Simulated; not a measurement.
The elements of this relaxed trial crystal are hidden behind letters.

```
lattice vectors (Å)
   3.3214    0.0000    0.0000
   0.0000    9.5681    0.0000
   0.0000    0.0000    4.8428
fractional positions
X 0.5000 0.6769 0.8441
X 0.5000 0.0000 0.8362
X 0.5000 0.3231 0.8441
X 0.0000 0.5000 0.1638
X 0.0000 0.8231 0.1559
X 0.0000 0.1769 0.1559
Z 0.5000 0.6672 0.3335
Z 0.5000 0.3328 0.3335
Z 0.0000 0.8328 0.6665
Z 0.0000 0.1672 0.6665
Q 0.5000 0.0000 0.3362
Q 0.0000 0.5000 0.6638
```

Theory: DFT PBE, scalar-relativistic, plane waves, PAW. Cutoff 420 eV, Γ-centred 12×4×8 mesh (12-atom cell), Gaussian smearing of 0.10 eV, no spin polarisation.

```
Space group                                : Pmmn (No. 59)
Conventional cell                          : a = 3.321 Å, b = 9.568 Å, c = 4.843 Å
Volume per atom                            : 12.82 Å³
Density                                    : 8.56 g/cm³
Energy over the elements                   : −0.47 eV/atom
Gap on the 12×4×8 mesh of the 12-atom cell : 0 eV (a metal)
```

Energies are uncorrected and count from the elements' standard states at the same level.

Question: X is a p-block element of period 3, Z is a d-block element of period 4 and Q is a d-block element of period 6. Which elements are they?

Answer: X = Si, Z = Ni, Q = Pt, so the formula is Si3Ni2Pt. Density times volume gives a mean mass of 8.56 × 12.82/1.6605 = 66.1 u per atom, and this set has 66.1 u. Around Si on a site of symmetry m lie 4 Ni at 2.37–2.47 Å, 2 Pt at 2.53 Å, 2 Si at 2.64 Å and 2 Si at 2.83 Å; Ni is surrounded by 6 Si at 2.37–2.47 Å, 2 Ni at 2.80 Å and 2 Pt at 2.81 Å; around Pt lie 6 Si at 2.42–2.53 Å and 4 Ni at 2.81 Å; 1 more site not described. Other sets within the hints have nearly the same mass, so mass alone doesn't settle it; this one was computed.

These runs have no spin–orbit coupling, which can matter for Pt. Trial moments died out on the coarse mesh, so the last step has no spin; another magnetic start might hold. A later test with randomly moved atoms came back to the same energy, though modes that don't fit the test's cell weren't probed.

Wall times with 12 atoms in the input, where recorded: PBE single point, 47 s; PBE cell relaxation (2 runs), 4.7 to 6.1 min each. They ran on 4 threads of Intel Xeon at 2.5 GHz (Skylake/Cascade Lake). Launch command: `dft run input.yaml --threads 4 --pin off --max-ram 8192MiB --backend cpu --events-out ev --progress --plain --runs-dir out`. The times give a sense of scale, and aren't a controlled comparison. The hosts were shared, and the program was a development build.
